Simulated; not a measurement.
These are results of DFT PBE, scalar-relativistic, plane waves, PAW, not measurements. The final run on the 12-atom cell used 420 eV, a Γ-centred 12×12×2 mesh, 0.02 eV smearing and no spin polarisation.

Formation energies are uncorrected and refer to the elements' standard structures at the same level.

**Question.** Give a relaxed trial structure of a trigonal narrow-gap semiconductor with formula Al₂GaSb₃, with a gap near 0.4 eV, a formation energy near −0.16 eV/atom and about 30 Å³ per atom, in a cell of 12 atoms.

**Answer.** Al₂GaSb₃, space group P3m1 (No. 156). Around Al on its first site lie 4 Sb at 2.69–2.70 Å; Al on its second site is surrounded by 4 Sb at 2.69–2.71 Å; Ga on its first site has 4 Sb at 2.69–2.70 Å; Sb on its first site has 4 Al at 2.69–2.70 Å; 8 more sites not described.

```
Al Ga Sb
1.0
     4.38572    0.00000    0.00000
    -2.19286    3.79815    0.00000
     0.00000    0.00000   21.67206
Al Ga Sb
4 2 6
Direct
  0.66667 0.33333 0.16686
  0.66667 0.33333 0.83311
  0.33333 0.66667 0.00005
  0.33333 0.66667 0.33361
  0.66667 0.33333 0.50053
  0.33333 0.66667 0.66676
  0.66667 0.33333 0.29163
  0.66667 0.33333 0.62501
  0.66667 0.33333 0.95798
  0.33333 0.66667 0.12482
  0.33333 0.66667 0.45850
  0.33333 0.66667 0.79134
```

- Volume per atom: 30.08 Å³
- Density: 4.50 g/cm³
- Formation energy: −0.161 eV/atom
- Gap on the 12×12×2 mesh of the 12-atom cell: 0.40 eV

The cell was found from a structure generator's guess, not taken from experiment. Other answers may fit too; this one was computed.

Spin–orbit coupling, which can matter for Sb, is left out. Kohn–Sham gaps at this level usually fall short of measured ones. The missing spin–orbit coupling can work the other way here. Small gaps are read on the mesh alone, and bands can cross between its points. Symmetry constrained the relaxation, so the result can be a saddle point.

Wall-clock times with 12 atoms in the input, where recorded: PBE single point, 25 s; PBE cell relaxation (2 runs), 3.2 to 14 min each. They ran on one thread of Intel Xeon at 2.5 GHz (Skylake/Cascade Lake). Launch command: `dft run input.yaml --threads 1 --pin off --max-ram 2560MiB --backend cpu --events-out ev --progress --plain --runs-dir out`. Each time covers all that its run computed. The hosts were shared, and the program was a development build.
